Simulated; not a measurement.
Gaps and volumes of ordered Zn(S,Se) (zincblende)

Small ordered supercells, each relaxed with r2SCAN; x is the share of Se. They stand for particular orderings, not for the random alloy. Simulated, non-magnetic, generated structures, which need not be known phases.

- Zn2SeS (R3m, 4 atoms): space group R3m (No. 160), trigonal; conventional cell a = 3.908 Å, c = 19.162 Å, 21.12 Å³ an atom. S has 4 Zn at 2.33–2.37 Å; Se has 4 Zn at 2.42–2.45 Å; Zn has 3 S at 2.37 Å and 1 Se at 2.45 Å; Zn has 1 S at 2.33 Å and 3 Se at 2.42 Å.
- Zn2SeS (P-4m2, 4 atoms): the symmetry is P-4m2 (No. 115, tetragonal); conventional cell a = 3.909 Å, c = 5.523 Å, 21.10 Å³ an atom. S has 4 Zn at 2.35 Å; Zn has 2 S at 2.35 Å and 2 Se at 2.43 Å; Se has 4 Zn at 2.43 Å.

d is direct, i indirect.

| cell | x | volume (Å³/atom) | gap, PBE (eV) | gap, r2SCAN (eV) | gap, PBE+SOC (eV) |
| --- | --- | --- | --- | --- | --- |
| ZnS (zincblende) | 0 | 19.55 | 2.15 d (Γ) | 2.71 d (Γ) | – |
| Zn2SeS (R3m, 4 atoms) | 0.500 | 21.12 | 1.48 d (Γ) | 2.04 d (Γ) | 1.38 d (Γ) |
| Zn2SeS (P-4m2, 4 atoms) | 0.500 | 21.10 | 1.62 d (Γ) | 2.17 d (Γ) | 1.53 d (Γ) |
| ZnSe (zincblende) | 1 | 22.72 | 1.29 d (Γ) | 1.87 d (Γ) | 1.17 d (Γ) |

Against the straight line between the end members the volume departs by -0.1 % (Zn2SeS (R3m, 4 atoms)), -0.2 % (Zn2SeS (P-4m2, 4 atoms)).

Only the levels marked +SOC include spin-orbit coupling.

Time and hardware: 20 timed runs behind this (inputs of 2 to 4 atoms) took 1.1 to 47 s of wall time each (median 11 s), on 2 to 4 threads of Arm Neoverse V1 or Intel Xeon 6975P-C (Granite Rapids), where recorded. Of these: PBE band structure (4 runs), 1.1 to 12 s each; r2SCAN relaxation (4 runs), 4.8 to 34 s each. This isn't a like-for-like benchmark. Some hosts were shared, and the program was a development build.
